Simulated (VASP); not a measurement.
# Si (Fm-3m) in VASP: further runs

One crystal, Si, is run at these levels: LDA; tasks: relaxation of cell and atoms.

All numbers are computed with VASP 6.6.1; they aren't measurements. Logs are shortened: lines on timing, memory, paths and dates and some standing lists are left out, and cuts for length are marked.

### Step 1. Starting point

The structure is cubic, space group Fm-3m (No. 225). The conventional cell has a = 3.822 Å, b = 3.822 Å, c = 3.822 Å, α = 90.00°, β = 90.00°, γ = 90.00°. Around Si (site symmetry m-3m) lie 12 Si at 2.70 Å.

The cell was built by a generator and needn't be a form met in nature.

### Step 2. Relaxation of cell and atoms, LDA

The input, INCAR:

```
PREC     = Accurate       # precision mode
ENCUT    = 600            # plane-wave cutoff, eV
EDIFF    = 1E-6           # SCF threshold, eV
ISMEAR   = 1              # smearing method
SIGMA    = 0.1            # smearing width, eV
LREAL    = F              # projectors in reciprocal space
LASPH    = T              # aspherical terms in the spheres
NELM     = 80             # most SCF steps
ALGO     = Normal         # electronic algorithm
ISIF     = 3              # what is computed and relaxed
LWAVE    = F              # write WAVECAR
LCHARG   = F              # write CHGCAR
IBRION   = 2              # ionic algorithm
NSW      = 90             # ionic steps
EDIFFG   = -0.01          # ionic threshold
```

The input, KPOINTS:

```
Automatic mesh
0
Gamma
  16 16 16
```

The input, POSCAR:

```
Si
1.0
    0.0000000000      1.9108305400      1.9108305400
    1.9108305400      0.0000000000      1.9108305400
    1.9108305400      1.9108305400      0.0000000000
Si
1
Direct
    0.0000000000      0.0000000000      0.0000000000
```

Potentials or basis: VASP PAW LDA potentials, release 64 (Si).

Launch:

```
$ cat potpaw_LDA.64/Si/POTCAR > POTCAR
$ mpirun -np 1 vasp_std > vasp.out
```

OUTCAR:

```text
PREC = Accurate
   ENCUT = 600
   EDIFF = 1E-6
   ISMEAR = 1
   LREAL = F
   LASPH = T
   NELM = 80
   ISIF = 3
   IBRION = 2
   NSW = 90
   EDIFFG = -0.01

 ion  position               nearest neighbor table
   1  0.000  0.000  0.000-

  LATTYP: Found a face centered cubic cell.
 ALAT       =     3.8216610800

  Lattice vectors:

 A1 = (   0.0000000000,   1.9108305400,   1.9108305400)
 A2 = (   1.9108305400,   0.0000000000,   1.9108305400)
 A3 = (   1.9108305400,   1.9108305400,   0.0000000000)

Analysis of symmetry for initial positions (statically):
=====================================================================
 Subroutine PRICEL returns:
 Original cell was already a primitive cell.

 Routine SETGRP: Setting up the symmetry group for a
 face centered cubic supercell.

 Subroutine GETGRP returns: Found 48 space group operations
 (whereof 48 operations were pure point group operations)
 out of a pool of 48 trial point group operations.

The static configuration has the point symmetry O_h .

Analysis of symmetry for dynamics (positions and initial velocities):
=====================================================================
 Subroutine PRICEL returns:
 Original cell was already a primitive cell.

 Routine SETGRP: Setting up the symmetry group for a
 face centered cubic supercell.

 Subroutine GETGRP returns: Found 48 space group operations
 (whereof 48 operations were pure point group operations)
 out of a pool of 48 trial point group operations.

The dynamic configuration has the point symmetry O_h .

 Subroutine INISYM returns: Found 48 space group operations
 (whereof 48 operations are pure point group operations),
 and found     1 'primitive' translations

----------------------------------------------------------------------------------------

                                     Primitive cell

  volume of cell :      13.9539

  direct lattice vectors                    reciprocal lattice vectors
     0.000000000  1.910830540  1.910830540    -0.261666322  0.261666322  0.261666322
     1.910830540  0.000000000  1.910830540     0.261666322 -0.261666322  0.261666322
     1.910830540  1.910830540  0.000000000     0.261666322  0.261666322 -0.261666322

  length of vectors
     2.702322465  2.702322465  2.702322465     0.453219365  0.453219365  0.453219365

  position of ions in fractional coordinates (direct lattice)
     0.000000000  0.000000000  0.000000000

  ion indices of the primitive-cell ions
   primitive index   ion index
                 1           1

----------------------------------------------------------------------------------------

 KPOINTS: Automatic mesh

Automatic generation of k-mesh.
 Grid dimensions read from file:
 generate k-points for:   16   16   16

 Generating k-lattice:

  Cartesian coordinates                     Fractional coordinates (reciprocal lattice)
    -0.016354145  0.016354145  0.016354145     0.062500000  0.000000000  0.000000000
     0.016354145 -0.016354145  0.016354145     0.000000000  0.062500000  0.000000000
     0.016354145  0.016354145 -0.016354145     0.000000000  0.000000000  0.062500000

  Length of vectors
     0.028326210  0.028326210  0.028326210

  Shift w.r.t. Gamma in fractional coordinates (k-lattice)
     0.000000000  0.000000000  0.000000000

 Subroutine IBZKPT returns following result:
 ===========================================

 Found    145 irreducible k-points:

 Following reciprocal coordinates:
            Coordinates               Weight
  0.000000  0.000000  0.000000      1.000000
  0.062500  0.000000  0.000000      8.000000
[... 37 lines left out ...]
   LSORBIT =      F    spin-orbit coupling
   LASPH  =      T    aspherical Exc in radial PAW
   ENCUT  =  600.0 eV  44.10 Ry    6.64 a.u.   5.40  5.40  5.40*2*pi/ulx,y,z
   NELM   =     80;   NELMIN=  2; NELMDL= -5     # of ELM steps
   EDIFF  = 0.1E-05   stopping-criterion for ELM
   LREAL  =      F    real-space projection
   EDIFFG = -.1E-01   stopping-criterion for IOM
   NSW    =     90    number of steps for IOM
   IBRION =      2    ionic relax: 0-MD 1-quasi-New 2-CG
   NFREE  =      1    steps in history (QN), initial steepest desc. (CG)
   ISIF   =      3    stress and relaxation
   ISYM   =      2    0-nonsym 1-usesym 2-fastsym
   POTIM  = 0.5000    time-step for ionic-motion
   TEBEG  =    0.0;   TEEND  =   0.0 temperature during run
   PSTRESS=    0.0 pullay stress
   NELECT =       4.0000    total number of electrons
   NUPDOWN=      -1.0000    fix difference up-down
   EMIN   =  10.00;   EMAX   =-10.00  energy-range for DOS
   EFERMI =   0.00;   METHOD = LEGACY
   ISMEAR =     1;   SIGMA  =   0.10  broadening in eV -4-tet -1-fermi 0-gaus
   EFERMI_NEDOS =   21; number of points for ismear=-14 and -15
   IALGO  =     38    algorithm
   IMIX   =      4    mixing-type and parameters
     AMIX     =   0.40;   BMIX     =  1.00
     AMIX_MAG =   1.60;   BMIX_MAG =  1.00
  volume/ion in A,a.u.               =      13.95        94.17
  Fermi-wavevector in a.u.,A,eV,Ry     =   1.079434  2.039834 15.853198  1.165177
  Thomas-Fermi vector in A             =   2.215399
   LORBIT       =      0    0 simple, 1 ext, 2 COOP (PROOUT), +10 PAW based schemes
   GGA     = CA    functional components
   LHFCALC =     F    Hartree Fock is set to
   AEXX    =    0.0000 exact exchange contribution
   IVDW    =     0    specifies the selected vdW correction
   LEPSILON=     F    determine dielectric tensor
   LRPA    =     F    only Hartree local field effects (RPA)
 conjugate gradient relaxation of ions
 non-spin polarized calculation
 Methfessel and Paxton  Order N= 1 SIGMA  =   0.10
  energy-cutoff  :      600.00
  volume of cell :       13.95
 maximum number of plane-waves:       483
 NGX is ok and might be reduce to    24
   NGX = 11   NGY = 11   NGZ = 11

--------------------------------------- Ionic step        1  -------------------------------------------

 number of electron       4.0000000 magnetization

 Free energy of the ion-electron system (eV)
  ---------------------------------------------------
  ext. energy  EPLUGINS =         0.00000000
  ---------------------------------------------------
  free energy    TOTEN  =        -5.50646821 eV

  energy without entropy =       -5.50671442  energy(sigma->0) =       -5.50655028

------------------------ aborting loop because EDIFF is reached ----------------------------------------

  FORCE on cell =-STRESS in cart. coord.  units (eV):
  Direction    XX          YY          ZZ          XY          YZ          ZX
  --------------------------------------------------------------------------------------
  -------------------------------------------------------------------------------------
  Total       -0.0400029     -0.0400029     -0.0400029      0.0000000      0.0000000     -0.0000000
  in kB       -4.5930917     -4.5930917     -4.5930917      0.0000000      0.0000000     -0.0000000
  external PRESSURE =      -4.5930917 kB  Pullay stress =       0.0000000 kB

 VOLUME and BASIS-vectors are now :
 -----------------------------------------------------------------------------
  energy-cutoff  :      600.00
  volume of cell :       13.95
      direct lattice vectors                 reciprocal lattice vectors
     0.000000000  1.910830540  1.910830540    -0.261666322  0.261666322  0.261666322
     1.910830540  0.000000000  1.910830540     0.261666322 -0.261666322  0.261666322
     1.910830540  1.910830540  0.000000000     0.261666322  0.261666322 -0.261666322

 POSITION                                       TOTAL-FORCE (eV/Angst)
 -----------------------------------------------------------------------------------
      0.00000      0.00000      0.00000         0.000000     -0.000000      0.000000
 -----------------------------------------------------------------------------------
    total drift:                               -0.000000      0.000000     -0.000000

  FREE ENERGIE OF THE ION-ELECTRON SYSTEM (eV)
  ---------------------------------------------------
  free  energy   TOTEN  =        -5.5064682053 eV

  energy  without entropy=       -5.5067144207  energy(sigma->0) =       -5.50655028

--------------------------------------- Ionic step        2  -------------------------------------------

 number of electron       4.0000000 magnetization

 Free energy of the ion-electron system (eV)
  ---------------------------------------------------
  ext. energy  EPLUGINS =         0.00000000
  ---------------------------------------------------
  free energy    TOTEN  =        -5.50655366 eV

  energy without entropy =       -5.50683932  energy(sigma->0) =       -5.50664888

 E-fermi :  10.7263     XC(G=0): -11.4353

 val. band max:       10.7244174727   @ k =   0.5000   0.3750   0.0000
 cond. band min:      10.7310754976   @ k =  -0.2500   0.1250   0.0000
 fundamental gap:      0.0066580250
 Fermi energy:        10.7263404022

 k-point     1 :       0.0000    0.0000    0.0000
  band No.  band energies     occupation
      1      -4.0901      2.00000
      2      22.1727      0.00000
      3      22.1727      0.00000
      4      22.1727      0.00000
      5      22.7720      0.00000
      6      22.7720      0.00000
[... 199 lines left out ...]
 k-point    24 :      -0.0625    0.0625    0.0000
  band No.  band energies     occupation
      1      -3.7790      2.00000
      2      19.0934      0.00000
      3      19.3736      0.00000
      4      22.2514      0.00000
      5      23.0726      0.00000
      6      24.3168      0.00000

 [... further k-points ...]
[... 5 lines left out ...]
  --------------------------------------------------------------------------------------
  -------------------------------------------------------------------------------------
  Total        0.0099723      0.0099723      0.0099723      0.0000000     -0.0000000      0.0000000
  in kB        1.1516698      1.1516698      1.1516698      0.0000000     -0.0000000      0.0000000
  external PRESSURE =       1.1516698 kB  Pullay stress =       0.0000000 kB

 VOLUME and BASIS-vectors are now :
 -----------------------------------------------------------------------------
  energy-cutoff  :      600.00
  volume of cell :       13.87
      direct lattice vectors                 reciprocal lattice vectors
     0.000000000  1.907142935  1.907142935    -0.262172274  0.262172274  0.262172274
     1.907142935  0.000000000  1.907142935     0.262172274 -0.262172274  0.262172274
     1.907142935  1.907142935 -0.000000000     0.262172274  0.262172274 -0.262172274

 POSITION                                       TOTAL-FORCE (eV/Angst)
 -----------------------------------------------------------------------------------
      1.90714      3.81429      1.90714        -0.000000      0.000000      0.000000
 -----------------------------------------------------------------------------------
    total drift:                               -0.000000     -0.000000     -0.000000

  FREE ENERGIE OF THE ION-ELECTRON SYSTEM (eV)
  ---------------------------------------------------
  free  energy   TOTEN  =        -5.5065536605 eV

  energy  without entropy=       -5.5068393186  energy(sigma->0) =       -5.50664888

 reached required accuracy - stopping structural energy minimisation
```

Wall time 14 s (1 thread of AMD EPYC 7R13 (Zen 3), shared host); peak memory 0.1 GiB.

What came out:

```yaml
Free_energy: -5.5066 eV
Relaxed_volume: 13.87 Å³/atom
Relaxed_cell: a = 2.697 Å, b = 2.697 Å, c = 2.697 Å, α = 60.00°, β = 60.00°, γ = 60.00°
Space_group_after_relaxing_to_0.05_Å: Fm-3m (No. 225)
Energy_gained_by_relaxing: 0.1 meV/atom
Ionic_steps: 2
Pressure_after_relaxing: 0.1 GPa
Band_gap_on_the_k_mesh: none (metal or under the smearing width)
```

Final structure:
```xyz
1
Lattice="0.0000 1.9071 1.9071 1.9071 0.0000 1.9071 1.9071 1.9071 0.0000" Properties=species:S:1:pos:R:3 pbc="T T T"
Si    1.9071    3.8143    1.9071
```

Levels at points of the mesh, in eV from the Fermi level:
```
           k point  band 1  band 2  band 3  band 4  band 5  band 6
(0.00, 0.00, 0.00)  -14.82   11.45   11.45   11.45   12.05   12.05
(0.50, 0.00, 0.00)   -7.74   -7.20    8.79    8.79   10.95   10.95
(0.50, 0.50, 0.00)   -5.55   -4.56    3.25    3.25    4.36    7.00
```

### Step 3. Relaxation of cell and atoms, LDA

This run uses another cell than the first one, of 13.87 Å³/atom, 0.994 times its volume.

INCAR: that of step 2 with these lines changed.

```diff
@@ -2,3 +2,3 @@
 ENCUT    = 600            # plane-wave cutoff, eV
-EDIFF    = 1E-6           # SCF threshold, eV
+EDIFF    = 1E-7           # SCF threshold, eV
 ISMEAR   = 1              # smearing method
@@ -14,2 +14,2 @@
 NSW      = 90             # ionic steps
-EDIFFG   = -0.01          # ionic threshold
+EDIFFG   = -0.005         # ionic threshold
```

KPOINTS is that of step 2.

The input, POSCAR:

```
Si                                      
1.0
    0.0000000000      1.9071429348      1.9071429348
    1.9071429348      0.0000000000      1.9071429348
    1.9071429348      1.9071429348     -0.0000000000
  Si            
     1
Direct
     1.0000000000000000    0.0000000000000000    1.0000000000000000
```

Potentials or basis: VASP PAW LDA potentials, release 64 (Si).

Launch:

```
$ cat potpaw_LDA.64/Si/POTCAR > POTCAR
$ mpirun -np 1 vasp_std > vasp.out
```

It took 16 s on 1 thread of AMD EPYC 7R13 (Zen 3), shared host; peak memory 0.1 GiB.

It converged, with:

| Quantity | Value |
| --- | --- |
| Free energy | -5.5066 eV |
| Relaxed volume | 13.89 Å³/atom |
| Relaxed cell | a = 2.698 Å, b = 2.698 Å, c = 2.698 Å, α = 60.00°, β = 60.00°, γ = 60.00° |
| Space group after relaxing (to 0.05 Å) | Fm-3m (No. 225) |
| Energy gained by relaxing | 0.0 meV/atom |
| Ionic steps | 2 |
| Pressure after relaxing | 0.0 GPa |
| Band gap on the k mesh | none (metal or under the smearing width) |

Final structure:
```
CELL_PARAMETERS angstrom
0.00000 1.90808 1.90808
1.90808 0.00000 1.90808
1.90808 1.90808 0.00000
ATOMIC_POSITIONS crystal
Si 0.00000 0.00000 0.00000
```

Levels at points of the mesh, in eV from the Fermi level:
| k point | band 1 | band 2 | band 3 | band 4 | band 5 |
| --- | --- | --- | --- | --- | --- |
| (0.00, 0.00, 0.00) | -14.80 | 11.43 | 11.43 | 11.43 | 12.04 |
| (0.50, 0.00, 0.00) | -7.74 | -7.19 | 8.78 | 8.78 | 10.94 |
| (0.50, 0.50, 0.00) | -5.54 | -4.56 | 3.25 | 3.25 | 4.36 |
